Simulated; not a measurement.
## GaP: reading a single point

```
CELL_PARAMETERS angstrom
0.00000 2.46108 2.46108
2.46108 0.00000 2.46108
2.46108 2.46108 0.00000
ATOMIC_POSITIONS crystal
Ga 0.00000 0.00000 0.00000
P 0.50000 0.50000 0.50000
```

Method: PBE, no spin polarisation; PAW, plane waves to 420 eV, 12×12×12 Γ-centred mesh, fermi-dirac occupations (width 0.0574 eV), atoms fixed.

**Question.** Is it stable against the elements?

**Answer.** 0.09 eV an atom against the elements' usual phases (free molecules for gases, crystals otherwise, with no correction for O₂ or N₂), so at this geometry it isn't bound against them. Relaxing would lower it.

**Question.** What happens at the Fermi level?

**Answer.** It is a metal, with about 0.94 states/eV a cell as the mean within 0.25 eV of the Fermi level, mostly P p (71 %) and Ga p (14 %).

**Question.** Is the cell too large or too small?

**Answer.** The pressure is 17.2 GPa (compression positive), so with the atoms held at these fractions the cell would first expand.

**Question.** Are the atoms at rest?

**Answer.** The forces vanish by the symmetry of the sites.

Origin: a known structure type with other elements, at an estimated volume, so it need not be a known compound. Caveats: atoms or cell far from equilibrium.

Cost: the run behind this (2 atoms in its input) took 17 s on one thread (processor not recorded). The program was a development build.
